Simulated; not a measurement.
All cells: G0W0@PBE, full frequency by contour deformation, all-electron datasets in plane waves (scalar-relativistic, Gaussian nuclei); response cutoff 200 eV, empty bands to 200 eV, primitive cells on a 4×4×4 mesh, no spin-orbit coupling. Band edges are those of the mesh. The mesh is coarse, the sums aren't at the basis limit and many cells are compressed or hypothetical, so the values aren't those of the ambient crystals.

Task: Order these cells by the G0W0 correction to the gap between the Kohn-Sham band edges, largest first.
A.
```
B As
1.0
     0.00000    2.37000    2.37000
     2.37000    0.00000    2.37000
     2.37000    2.37000    0.00000
B As
1 1
Direct
  0.00000 0.00000 0.00000
  0.25000 0.25000 0.25000
```
B.
```yaml
crystal:
  lattice:
    - [0.00000, 2.80000, 2.80000]
    - [2.80000, 0.00000, 2.80000]
    - [2.80000, 2.80000, 0.00000]
  atoms:
    - { symbol: Al, position: [0.00000, 0.00000, 0.00000] }
    - { symbol: As, position: [0.25000, 0.25000, 0.25000] }
```
C.
```cif
data_structure
_symmetry_space_group_name_H-M 'P 1'
_symmetry_Int_Tables_number 1
_cell_length_a 3.7257
_cell_length_b 3.7257
_cell_length_c 3.7257
_cell_angle_alpha 60.000
_cell_angle_beta 60.000
_cell_angle_gamma 60.000
_cell_volume 36.57
loop_
_atom_site_label
_atom_site_type_symbol
_atom_site_fract_x
_atom_site_fract_y
_atom_site_fract_z
_atom_site_occupancy
Al1 Al 0.00000 0.00000 0.00000 1
P1 P 0.25000 0.25000 0.25000 1
```

Result: C (0.80 eV), B (0.70 eV), A (0.58 eV).

Model cells at fixed atoms, which needn't be the relaxed known crystals. The mesh overscreens AlP, BAs, AlAs strongly, which shrinks the G0W0 correction.
